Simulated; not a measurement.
Method: DFT PBE, scalar-relativistic, plane waves, PAW. All cells share a 420 eV cutoff and Γ-centred k meshes spaced about 0.3 Å⁻¹ or finer (0.25 for metals, 2π included). No spin polarisation.

Temperature and zero-point effects are left out.

Two relaxed structures of Lu₂SiO:

A.

Space group I4_1/amd:1 (No. 141). a = 5.375 Å, b = 5.375 Å, c = 10.118 Å, α = 90.00°, β = 90.00°, γ = 90.00°
```csv
atom,site,symmetry,x,y,z
Lu,8e,2mm.,0.5000,0.0000,0.4790
Si,4a,-4m2,0.0000,0.5000,0.2500
O,4b,-4m2,0.5000,0.0000,0.2500
```

B.

Space group Pmma (No. 51). a = 5.615 Å, b = 3.770 Å, c = 6.577 Å, α = 90.00°, β = 90.00°, γ = 90.00°
```
atom  site  symmetry       x       y       z
  Lu    2f       mm2  0.2500  0.5000  0.3647
  Lu    2e       mm2  0.7500  0.0000  0.2195
  Si    2b     .2/m. 0.0000  0.5000  0.0000
   O    2c     .2/m. 0.0000  0.0000  0.5000
```

Question: Which would you expect to be lower, and how large is the difference?

Answer: B is lower, by 97 meV/atom. A has space group I4_1/amd (No. 141), 18.3 Å³/atom and no gap on its mesh; B has space group Pmma (No. 51), 17.4 Å³/atom and no gap. Counting Lu or Si atoms around O (for each partner element, those within 1.25 times its shortest distance or 1.15 times the sum of covalent radii, where it is the nearest in units of that sum or under 1.3; a plus sign parts groups by distance over the sum of covalent radii), A has O 2+4 and B has O 6. The denser one is the lower, and pressure would at first widen the difference. In A, Lu is surrounded by 1 O at 2.32 Å, 2 O at 2.70 Å and 3 Si at 2.70–2.74 Å; Si has 6 Lu at 2.70–2.74 Å; around O lie 2 Lu at 2.32 Å and 4 Lu at 2.70 Å. In B, Lu on its first site has 4 O at 2.51 Å and 2 Si at 2.78 Å; Si is surrounded by 6 Lu at 2.76–2.78 Å and 2 Si at 2.81 Å; O has 2 Lu at 2.32 Å, 4 Lu at 2.51 Å and 2 O at 2.81 Å; 1 more site not described. Both come from trial cells of a structure search, whose lowest cell (P4/mmm, 19.3 Å³/atom) lies 67 meV/atom below the lower of the two.

Cells relaxed within their symmetry can be saddle points. Some types were kept out of the candidates beforehand, so the set may lack a known form.

Time and hardware: 3 of the runs behind this (PBE cell relaxation; inputs of 4 to 8 atoms) needed 80 s to 12 min of wall time each, on one thread of Intel Xeon Platinum 8375C (Ice Lake). Launch command: `dft run input.yaml --threads 1 --pin off --max-ram 2560MiB --backend cpu --events-out ev --progress --plain --runs-dir out`. The hosts were shared with other jobs. The program was a development build.
